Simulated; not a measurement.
**Zr, simple cubic: geometry optimisation**

Computed with DFT, r2SCAN, plane waves (500 eV) with PAW, scalar-relativistic. (PAW data from PBE, frozen cores regenerated.)

k-point mesh 11×11×11, Fermi-Dirac smearing 0.1 eV, no spin polarisation. Cell and atoms relax.

Starting structure:

```yaml
crystal:
  lattice:
    - [2.9295905682, 0.0, 0.0]
    - [0.0, 2.9295905682, 0.0]
    - [0.0, 0.0, 2.9295905682]
  atoms:
    - { symbol: Zr, position: [0.0, 0.0, 0.0] }
hamiltonian:
  xc: r2scan
  pseudopotentials:
    kind: paw
    paw:
      Zr: "pseudopotentials/Zr.paw"
basis:
  ecutwfc: 500
  fft_grid_basis: typed
kpoints:
  mp_grid: { grid: [11, 11, 11], shift: [0, 0, 0] }
magnetization:
  spin_polarized: false
scf:
  occupations: { method: fermi_dirac, width: 0.1 }
relax:
  max_steps: 60
  f_tol: 0.01
  cell: {}
```

**Question.** What cell does the relaxation end in?

**Answer.** Pm-3m with a = 2.905 Å; 24.51 Å³ per atom against 25.14 at the start (-2.5 %).

**Question.** How much energy does the relaxation gain?

**Answer.** 3.3 meV per atom.

Run time: the r2SCAN relaxation behind this took 13 s of wall time on one thread of Intel Xeon Platinum 8259CL (Skylake/Cascade Lake). Command: `dft run input.yaml --threads 1 --pin off --max-ram 3584MiB --backend cpu --events-out ev --progress --plain --runs-dir out`. The host was shared, and the program was a development build.
